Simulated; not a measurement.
An input:

```yaml
crystal:
  lattice:
    - [4.4853225763, 0.0, 0.0]
    - [-2.2426612882, 3.8844032952, 0.0]
    - [0.0, 0.0, 2.6791187056]
  atoms:
    - { symbol: Au, position: [1.0, 1.0, 0.0] }
    - { symbol: Au, position: [0.3333333333, 0.6666666667, 0.5] }
    - { symbol: Au, position: [0.6666666667, 0.3333333333, 0.5] }
hamiltonian:
  xc: lda
  pseudopotentials:
    kind: paw
    paw:
      Au: "pseudopotentials/Au.paw"
basis:
  ecutwfc: 420
  fft_grid_basis: typed
kpoints:
  mp_grid: { grid: [11, 11, 15], shift: [0, 0, 0] }
magnetization:
  spin_polarized: false
scf:
  occupations: { method: fermi_dirac, width: 0.1 }
output:
  stress: true
  write_density: true
  write_potential: true
  elf: true
  volumetric_format: npy
```

Output

```
Warning: the record states the generating functional pbe (its physics header spells it `PBE`), which answers neither for hamiltonian.xc's functional nor for the lda family's — results may be inconsistent (PPs are generated against a specific XC)
Engine: dft, aarch64-unknown-linux-gnu
Pseudopotentials: kind: paw
Pseudopotential: Au, paw, valence charge 19, recommended cutoff 420 eV (normal) 
Functional definition: SPW92
  exchange = slater_x
  correlation = pw_c
Crystal: 3 atoms, lattice volume = 46.678 Å³
Basis set: ecut = 420 eV, 927 PW (Γ)
Bands: 35, of which v1, the nominal top of the filled ones, is band 29 counted from 1 (28 counted from 0)
Symmetry: 24 space group operations
Space group: P6/mmm (ITA 191), of the structure as read, at distance tolerance 3.6e-5 Å
k-points: 128 of 1815
Non-local potential: Au, projectors of the file, l = 0: 3, l = 1: 2, l = 2: 2, l = 3: 1
PAW form: soft (Blöchl's): semilocal exchange-correlation on the pseudo side does not see the compensation charge
PAW frozen core: Au, regenerated for the run's functional, and the local potential with it (the file was generated under x = pbe(κ = 0.804, μ = 0.2195149727645171), c = pbe(β = 0.06672455060314922))
PAW one-centre angular grid: Au, 590 points (default); XC on 64 Gauss nodes
Initial density: superposition of atomic densities (neutral atoms: chi_scale 0, normalization atom), corrected by the library's trained network
Initial wavefunctions: pseudopotential atomic-orbital guess
Functional: x = slater, c = lda
SCF iter   1: F=—  HF=-38594.416984 eV  |F-HF|=—  |Δ(HF+E_count)|=         —  Δρ=8.23e-3  dr2=1.78e-2  ethr=1.77e-3  ⟨swp⟩=5.5  Hψ=15634  notcnv=0  defer=24
SCF iter   2: F=—  HF=-38594.413845 eV  |F-HF|=—  |Δ(HF+E_count)|=   3.14e-3  Δρ=4.12e-3  dr2=3.74e-3  ethr=3.12e-5  ⟨swp⟩=2.3  Hψ=7625  notcnv=0  defer=31
SCF iter   3: F=—  HF=-38594.412565 eV  |F-HF|=—  |Δ(HF+E_count)|=   1.28e-3  Δρ=5.64e-4  dr2=5.45e-5  ethr=6.56e-6  ⟨swp⟩=2.0  Hψ=5940  notcnv=0  defer=31
SCF iter   4: F=—  HF=-38594.412577 eV  |F-HF|=—  |Δ(HF+E_count)|=   1.18e-5  Δρ=8.48e-5  dr2=2.36e-6  ethr=9.56e-8  ⟨swp⟩=2.4  Hψ=7484  notcnv=0  defer=31
SCF iter   5: F=—  HF=-38594.412576 eV  |F-HF|=—  |Δ(HF+E_count)|=   3.57e-7  Δρ=2.46e-5  dr2=5.04e-7  ethr=4.14e-9  ⟨swp⟩=2.1  Hψ=7539  notcnv=0  defer=31
SCF iter   6: F=-38594.412576 eV  HF=-38594.412576 eV  |F-HF|=2.98e-8  |Δ(HF+E_count)|=   1.08e-7  Δρ=8.53e-6  dr2=4.68e-8  ethr=1.75e-10  ⟨swp⟩=9.5  Hψ=30013  notcnv=0
SCF 1 converged in 6 iterations: F = -38594.412576 eV  dr2 = 4.68e-8
SCF converged after 6 iterations
Free energy (F): -38594.412576 eV
Harris-Foulkes:  -38594.412576 eV  (|F-HF|=2.98e-8)
Internal energy: -38594.383676 eV  (E = F + TS)
E sigma→0 (E₀):  -38594.398126 eV
Entropy (-TS):   -0.028900 eV (-9.633 meV/atom)
Fermi energy:    22.895935 eV
--- Per-component energies (eV) ---
  E_band       = -516.869006
  E_kinetic    = 1824.020481
  E_local      = -4750.175168  (includes V_loc(G=0)·N_el)
  E_nonlocal   = 243.639152
  E_hartree    = 2048.763831
  E_xc         = -684.270895
  E_vxc        = -830.452821  (∫ρ·V_xc dr)
  E_paw        = -28270.641288  (= ΣΔE_a)
  E_vpaw       = -1101.440320  (= ΣTr[D̂ρ^β])
  E_aug_tail   = 0.003905  (compensation charges beyond the density's cutoff)
  E_ewald      = -9007.291847
  E_core_change = 1.568153  (= ΣΔE_core)
  E_smearing   = -0.028900  (= −TS)
  E_closure    = 0.000000  (closes the sum)
  Σ components = -38594.412576   (vs F -38594.412576, Δ=0.00e0)
--- Stress (GPa, compression-positive) ---
       19.783330       0.000000       0.000000
        0.000000      19.783330       0.000000
        0.000000       0.000000      18.641382
  P = ⅓ Tr σ = 19.4027 GPa (194.027 kbar)
--- Band table (eV; the first three rows and the last of 128) ---
  k-point 0: bands = ["-83.0731", "-83.0422", "-82.9678", "-34.5653", "-34.5653", "-34.3738", "-34.3738", "-34.2813", "-34.2223", "-34.2223", "-34.2178", "-34.1937", "11.9489", "15.0540", "16.5375", "17.1139", "17.1841", "17.1841", "17.2986", "17.2986", "18.1366", "18.1366", "19.0744", "19.0744", "19.1378", "19.1378", "21.0965", "21.0965", "26.1411", "27.1016", "28.5365", "28.5365", "28.5562", "28.5562", "34.7879"]
  k-point 1: bands = ["-83.0726", "-83.0417", "-82.9673", "-34.5642", "-34.5642", "-34.3711", "-34.3711", "-34.2929", "-34.2294", "-34.2229", "-34.2229", "-34.2062", "12.0710", "15.1819", "16.7101", "17.1103", "17.1103", "17.2208", "17.2208", "17.2327", "18.0605", "18.0605", "19.1257", "19.1257", "19.1799", "19.1799", "21.0325", "21.0325", "26.1334", "27.1360", "28.6569", "28.6569", "28.6864", "28.6864", "34.2030"]
  k-point 2: bands = ["-83.0710", "-83.0402", "-82.9659", "-34.5608", "-34.5608", "-34.3633", "-34.3633", "-34.3254", "-34.2621", "-34.2415", "-34.2249", "-34.2249", "12.4248", "15.5443", "16.8751", "16.8751", "17.0092", "17.0092", "17.2168", "17.5923", "17.9597", "17.9597", "19.0734", "19.0734", "19.3989", "19.3989", "20.8821", "20.8821", "26.1166", "27.2404", "28.9305", "28.9305", "29.1008", "29.1008", "32.8520"]
  k-point 127: bands = ["-83.0469", "-83.0438", "-82.9561", "-34.6010", "-34.5241", "-34.5139", "-34.4481", "-34.4177", "-34.3908", "-34.2662", "-34.2623", "-34.2478", "14.9707", "15.7867", "16.1120", "16.4775", "16.6515", "16.8805", "17.2362", "17.7713", "18.4778", "18.4887", "19.1599", "20.7753", "20.9921", "21.3147", "21.4176", "23.0222", "24.7667", "25.7235", "27.1021", "27.1266", "27.7536", "34.5072", "35.3560"]
```

Cost: the run behind this (3 atoms in its input) took 8 s of wall time on 2 threads (processor not recorded). The program was a development build.
